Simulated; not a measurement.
Formation energy of ReO3-type ReF3

Method: PBEsol, scalar-relativistic; collinear spin; PAW, 420 eV, Γ-centred 8×8×8 mesh, 0.05 eV Gaussian smearing; PAW files: the program's generated set soft_2.

This is a trial structure made by placing the elements on a prototype's sites, so it needn't be the stable form. The ideal cubic cell shuts out tilts of the octahedra, which such structures often take.

It takes space group Pm-3m (No. 221, cubic). The conventional cell has a = 4.021 Å, b = 4.021 Å, c = 4.021 Å, α = 90.00°, β = 90.00°, γ = 90.00°. Re (site symmetry m-3m) has 6 F at 2.01 Å as nearest neighbours. F (site symmetry 4/mmm) has 2 Re at 2.01 Å as nearest neighbours. (Neighbours are counted to 15 % beyond the shortest distance.)

The elements were computed in their standard states (gases as isolated molecules) with the same datasets, cutoff and functional. The compound's run is ferromagnetic, with site spin moments Re 0.97; F 0.09 μB. Total energies depend on the potentials used, so only differences within one code and one set of settings carry meaning.

Energy of the relaxed cell (4 atoms, smearing extrapolated to zero): -13135.557 eV. Elements, in eV/atom: Re -10737.247, F -797.643.

Problem. What is the formation energy?

Solution. [-13135.557 − (1 × -10737.247 + 3 × -797.643)] / 4 = -1.34 eV/atom, or -130 kJ per mole of atoms.

The value is for 0 K, without zero-point energy and without any correction for the binding of gas molecules. Uncorrected semilocal values for oxides, chalcogenides and halides often miss by tenths of an eV an atom. A negative value shows stability against the elements alone, not against other compounds or structures.

Scalar-relativistic only: spin–orbit splittings of the heavy atoms' levels are missing. The run wasn't fully tested for a lower electronic state. Site moments are of spin, integrated over atomic spheres. Only parallel moments were tried, so the real magnetic order may be another.

The run behind this (4 atoms in its input, 2 SCF iterations) took 12 s on 4 threads (processor not recorded). Launch command: `dft run input.yaml --threads 4 --pin off --max-ram 4096MiB --backend cpu --events-out ev --progress --plain --runs-dir out`. The program was a development build.
